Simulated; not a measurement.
Level of theory: DFT PBE, scalar-relativistic, plane waves, PAW. Settings: cutoff 420 eV, Γ-centred meshes spaced at most about 0.3 Å⁻¹ (2π included), Gaussian smearing. No spin polarisation.

Each guess is relaxed in cell and atoms at zero pressure, on a coarse mesh first where it starts far from rest and then on a converged one. The steps can't lower the symmetry of the start, but it can rise. Energies are static (0 K, no zero-point motion).

Two unrelaxed guesses for LiSnF₃:

Guess 1.

```yaml
crystal:
  lattice:
    - [3.94641, 0.00000, 0.00000]
    - [0.00000, 3.94641, 0.00000]
    - [0.00000, 0.00000, 4.43520]
  atoms:
    - { symbol: Li, position: [0.50000, 0.50000, 0.50000] }
    - { symbol: Sn, position: [0.00000, 0.00000, 0.00000] }
    - { symbol: F, position: [0.00000, 0.00000, 0.50000] }
    - { symbol: F, position: [0.00000, 0.50000, 0.00000] }
    - { symbol: F, position: [0.50000, 0.00000, 0.00000] }
```

Guess 2.

```yaml
crystal:
  lattice:
    - [4.18226, 0.00000, 0.00000]
    - [0.00000, 4.18226, 0.00000]
    - [0.00000, 0.00000, 4.18226]
  atoms:
    - { symbol: Li, position: [0.00000, 0.00000, 0.00000] }
    - { symbol: Sn, position: [0.50000, 0.50000, 0.50000] }
    - { symbol: F, position: [0.00000, 0.50000, 0.50000] }
    - { symbol: F, position: [0.50000, 0.50000, 0.00000] }
    - { symbol: F, position: [0.50000, 0.00000, 0.50000] }
```

Question: Do they relax into the same structure? If not, which is lower?

Answer: Yes. Both fall into one structure. Guess 1: P4/mmm at 13.8 Å³/atom → Pm-3m (cubic perovskite type) at 20.4 Å³/atom; Guess 2: Pm-3m at 14.6 Å³/atom → Pm-3m (cubic perovskite type) at 20.4 Å³/atom. Conventional cell: a = 4.675 Å. Li has 12 F at 3.31 Å (long contacts); around Sn lie 6 F at 2.34 Å; F has 2 Sn at 2.34 Å, 4 Li at 3.31 Å and 8 F at 3.31 Å.

```
Li Sn F
1.0
     4.67501    0.00000    0.00000
     0.00000    4.67501    0.00000
     0.00000    0.00000    4.67501
Li Sn F
1 1 3
Direct
  0.50000 0.50000 0.50000
  0.00000 0.00000 0.00000
  0.00000 0.00000 0.50000
  0.00000 0.50000 0.00000
  0.50000 0.00000 0.00000
```

Ends held by symmetry can be saddle points. This end isn't the lowest form computed: that has space group R3m (No. 160) and lies 0.46 eV/atom below it. Some candidate types were left out of the draw beforehand, so a known form may be missing.
